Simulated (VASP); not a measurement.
A run of VASP 6.6.1:

File POSCAR:

```
CdO                                     
1.0
    3.3991410689      0.0000000000      0.0000000000
    0.0000000000      3.3991410689      0.0000000000
    0.0000000000      0.0000000000      4.7547682016
  Cd              O             
     2     2
Direct
     0.0000000000000000    0.0000000000000000    0.0000000000000000
     0.5000000000000000    0.5000000000000000    0.5000000000000000
     0.5000000000000000    0.5000000000000000    0.0000000000000000
     0.0000000000000000    0.0000000000000000    0.5000000000000000
```

INCAR.step1

```
ALGO     = Fast           # electronic algorithm
EDIFF    = 1E-6           # SCF threshold, eV
ENCUT    = 520            # plane-wave cutoff, eV
GGA      = PE             # functional
GGA_COMPAT= False        
ISIF     = 2              # what is computed and relaxed
ISMEAR   = 0              # smearing method
KPAR     = 4            
LASPH    = True           # aspherical terms in the spheres
LCHARG   = True           # write CHGCAR
LORBIT   = 11             # projections on sites
LREAL    = False          # projectors in reciprocal space
LSORBIT  = True           # spin-orbit coupling
LWAVE    = False          # write WAVECAR
MAGMOM   = 0 0 0 0 0 0 0 0 0 0 0 0 # initial moments
NBANDS   = 50             # bands
NELM     = 80             # most SCF steps
PREC     = Accurate       # precision mode
SIGMA    = 0.02           # smearing width, eV
```

KPOINTS.step1

```
k-points
0
Gamma
  7 7 5
```

INCAR.step2

```
ALGO     = Fast           # electronic algorithm
EDIFF    = 1E-6           # SCF threshold, eV
ENCUT    = 520            # plane-wave cutoff, eV
GGA      = PE             # functional
GGA_COMPAT= False        
ICHARG   = 11             # starting density
ISIF     = 2              # what is computed and relaxed
ISMEAR   = 0              # smearing method
KPAR     = 4            
LASPH    = True           # aspherical terms in the spheres
LCHARG   = False          # write CHGCAR
LORBIT   = 11             # projections on sites
LREAL    = False          # projectors in reciprocal space
LSORBIT  = True           # spin-orbit coupling
LWAVE    = False          # write WAVECAR
MAGMOM   = 0 0 0 0 0 0 0 0 0 0 0 0 # initial moments
NBANDS   = 50             # bands
NELM     = 80             # most SCF steps
PREC     = Accurate       # precision mode
SIGMA    = 0.05           # smearing width, eV
```

The input KPOINTS.step2:

```
path GXMGZRAZ,XR,MA
10
line-mode
reciprocal
 0.0000000000  0.0000000000  0.0000000000  G
 0.0000000000  0.5000000000  0.0000000000  X

 0.0000000000  0.5000000000  0.0000000000  X
 0.5000000000  0.5000000000  0.0000000000  M

 0.5000000000  0.5000000000  0.0000000000  M
 0.0000000000  0.0000000000  0.0000000000  G

 0.0000000000  0.0000000000  0.0000000000  G
 0.0000000000  0.0000000000  0.5000000000  Z

 0.0000000000  0.0000000000  0.5000000000  Z
 0.0000000000  0.5000000000  0.5000000000  R

 0.0000000000  0.5000000000  0.5000000000  R
 0.5000000000  0.5000000000  0.5000000000  A

 0.5000000000  0.5000000000  0.5000000000  A
 0.0000000000  0.0000000000  0.5000000000  Z

 0.0000000000  0.5000000000  0.0000000000  X
 0.0000000000  0.5000000000  0.5000000000  R

 0.5000000000  0.5000000000  0.0000000000  M
 0.5000000000  0.5000000000  0.5000000000  A
```

Potentials or basis: VASP PAW PBE potentials, release 64 (Cd, O).

Command:

```bash
$ cat potpaw_PBE.64/Cd/POTCAR potpaw_PBE.64/O/POTCAR > POTCAR
$ cp INCAR.step1 INCAR
$ cp KPOINTS.step1 KPOINTS
$ mpirun -np 4 vasp_ncl > vasp.out
$ cp INCAR.step2 INCAR
$ cp KPOINTS.step2 KPOINTS
$ mpirun -np 4 vasp_ncl > vasp.out
```

Hardware: 4 MPI ranks on Intel(R) Xeon(R) 6975P-C (Granite Rapids), on a shared host.

**Question.** Estimate the wall time of this run.

**Answer.** Run time: 82 s on 4 MPI ranks on Intel(R) Xeon(R) 6975P-C (Granite Rapids) (shared host), peak memory 0.48 GiB a rank. Counts: scf iterations 7, k points 90.
